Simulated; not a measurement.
Level of theory: DFT PBE, scalar-relativistic, plane waves, PAW. All cells share a 420 eV cutoff and Γ-centred k meshes spaced at most about 0.3 Å⁻¹ (about 0.25 or finer for metals, 2π included). No spin polarisation.

Temperature and zero-point effects are left out.

**Question.** Which of these relaxed structures of HfZrS3 is the lowest in energy?
A.

```cif
data_structure
_symmetry_space_group_name_H-M 'P4/mmm'
_symmetry_Int_Tables_number 123
_cell_length_a 5.1131
_cell_length_b 5.1131
_cell_length_c 4.8977
_cell_angle_alpha 90.000
_cell_angle_beta 90.000
_cell_angle_gamma 90.000
_cell_volume 128.04
loop_
_atom_site_label
_atom_site_type_symbol
_atom_site_symmetry_multiplicity
_atom_site_Wyckoff_symbol
_atom_site_fract_x
_atom_site_fract_y
_atom_site_fract_z
_atom_site_occupancy
Zr1 Zr 1 b 0.00000 0.00000 0.50000 1
Hf1 Hf 1 d 0.50000 0.50000 0.50000 1
S1 S 2 e 0.00000 0.50000 0.50000 1
S2 S 1 a 0.00000 0.00000 0.00000 1
```

B.

```cif
data_structure
_symmetry_space_group_name_H-M 'Pm-3m'
_symmetry_Int_Tables_number 221
_cell_length_a 4.8661
_cell_length_b 4.8661
_cell_length_c 4.8661
_cell_angle_alpha 90.000
_cell_angle_beta 90.000
_cell_angle_gamma 90.000
_cell_volume 115.22
loop_
_atom_site_label
_atom_site_type_symbol
_atom_site_symmetry_multiplicity
_atom_site_Wyckoff_symbol
_atom_site_fract_x
_atom_site_fract_y
_atom_site_fract_z
_atom_site_occupancy
Zr1 Zr 1 a 0.00000 0.00000 0.00000 1
Hf1 Hf 1 b 0.50000 0.50000 0.50000 1
S1 S 3 d 0.50000 0.00000 0.00000 1
```

C.

```cif
data_structure
_symmetry_space_group_name_H-M 'P4/mmm'
_symmetry_Int_Tables_number 123
_cell_length_a 3.3932
_cell_length_b 3.3932
_cell_length_c 9.5244
_cell_angle_alpha 90.000
_cell_angle_beta 90.000
_cell_angle_gamma 90.000
_cell_volume 109.66
loop_
_atom_site_label
_atom_site_type_symbol
_atom_site_symmetry_multiplicity
_atom_site_Wyckoff_symbol
_atom_site_fract_x
_atom_site_fract_y
_atom_site_fract_z
_atom_site_occupancy
Zr1 Zr 1 c 0.50000 0.50000 0.00000 1
Hf1 Hf 1 d 0.50000 0.50000 0.50000 1
S1 S 2 g 0.00000 0.00000 0.84957 1
S2 S 1 b 0.00000 0.00000 0.50000 1
```

D.

```cif
data_structure
_symmetry_space_group_name_H-M 'R3m:H'
_symmetry_Int_Tables_number 160
_cell_length_a 6.9647
_cell_length_b 6.9647
_cell_length_c 9.6558
_cell_angle_alpha 90.000
_cell_angle_beta 90.000
_cell_angle_gamma 120.000
_cell_volume 405.62
loop_
_atom_site_label
_atom_site_type_symbol
_atom_site_symmetry_multiplicity
_atom_site_Wyckoff_symbol
_atom_site_fract_x
_atom_site_fract_y
_atom_site_fract_z
_atom_site_occupancy
Zr1 Zr 3 a 0.33333 0.66667 0.22390 1
Hf1 Hf 3 a 0.33333 0.66667 0.52355 1
S1 S 9 b 0.49896 0.99792 0.05463 1
```

**Answer.** D. The next of these, A, lies 88 meV/atom higher. Forms: D R3m; A P4/mmm; C P4/mmm; B cubic perovskite type, Pm-3m. Counting S atoms around Hf and Zr (those within 1.25 times the shortest such distance or 1.15 times the sum of covalent radii; the shortest distance is added where it is long for a bond): D has Hf 3, Zr 6; A has Hf 4, Zr 6; C has Hf 4, Zr 8; B has Hf 12 from 3.4 Å, Zr 6. All come from invented guesses.

No dispersion correction is applied, so the spacing and binding between layers, chains or molecules are poorly described (P4/mmm at 21.9 Å³/atom), and this can change margins and order among such cells. Spin–orbit coupling, which can matter for Hf, is left out. Cells relaxed within their symmetry can be saddle points. Some candidate types were left out of the draw beforehand, so a known form may be missing.
